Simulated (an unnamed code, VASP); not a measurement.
**GaN in VASP and in the unnamed code**

The input POSCAR:

```
GaN
1.0
    3.3110000000      0.0000000000      0.0000000000
   -1.6555000000      2.8674101119      0.0000000000
    0.0000000000      0.0000000000     28.0000000000
Ga N
1 1
Direct
    0.3333333333      0.6666666667      0.5000000000
    0.6666666667      0.3333333333      0.5000000000
```

INCAR.step1

```
PREC = Accurate
ENCUT = 520
ISMEAR = 0
SIGMA = 0.02
LREAL = F
LASPH = T
NELM = 100
LDIPOL = T
IDIPOL = 3
DIPOL = 0.5 0.5 0.500
NBANDS = 16
GGA = PE
ALGO = Normal
EDIFF = 1E-4
LWAVE = T
LCHARG = F
```

INCAR.step2

```
PREC = Accurate
ENCUT = 520
EDIFF = 1E-7
ISMEAR = 0
SIGMA = 0.02
LREAL = F
LASPH = T
NELM = 100
ALGO = Normal
ISIF = 2
LWAVE = F
LCHARG = T
LDIPOL = T
IDIPOL = 3
DIPOL = 0.5 0.5 0.500
METAGGA = R2SCAN
LMIXTAU = T
LELF = T
LVHAR = T
LVACPOTAV = T
NBANDS = 16
ISTART = 1
```

Contents of KPOINTS:

```
regular mesh
0
Gamma
  9 9 1
```

Input for the unnamed code:

```yaml
crystal:
  lattice:
    - [3.311, 0.0, 0.0]
    - [-1.6555, 2.8674101119, 0.0]
    - [0.0, 0.0, 28.0]
  atoms:
    - { symbol: Ga, position: [0.3333333333, 0.6666666667, 0.5] }
    - { symbol: "N", position: [0.6666666667, 0.3333333333, 0.5] }
  periodic: [true, true, false]
basis:
  ecutwfc: 500
kpoints:
  mp_grid: { grid: [9, 9, 1] }
hamiltonian:
  xc: r2scan
scf:
  occupations: { method: gaussian, width: 0.02 }
output:
  forces: true
  stress: true
  eigenvalues: true
```

Alike in both runs: task single point; functional r2SCAN; k mesh 9 × 9 × 1; occupations gaussian, width 0.02 eV; no spin polarisation.

|  | VASP | unnamed code |
| --- | --- | --- |
| version | VASP 6.6.1 | unnamed code |
| potentials or method | VASP PAW PBE potentials, release 64 (Ga_d, N) | scalar-relativistic, plane waves, PAW |
| plane-wave cutoff (eV) | 520 | 500 |
| valence electrons in the cell | 18 | 18 |

```csv
,VASP,unnamed code,unnamed code less VASP
gap on the k mesh at the Fermi level (eV),1.98,1.99,+0.006
least direct gap on the mesh (eV),2.42,2.44,+0.017
```

Caveats: the PAW data sets were made with another functional, which shifts forces and pressure a little (VASP). r2SCAN opens gaps a little over a GGA but as a rule still falls short of measured ones.

How long it took:

- unnamed code: 14 s of wall time on 1 thread of an Arm Neoverse V1, started by `dft run input.yaml --threads 1 --pin off --max-ram 3072MiB --backend cpu --events-out ev --progress --plain --runs-dir out`.

Each time is that of a single run on a shared host, so it is rough. A time includes anything else that the run computed. The unnamed code was a development build. These times show the scale of the cost.
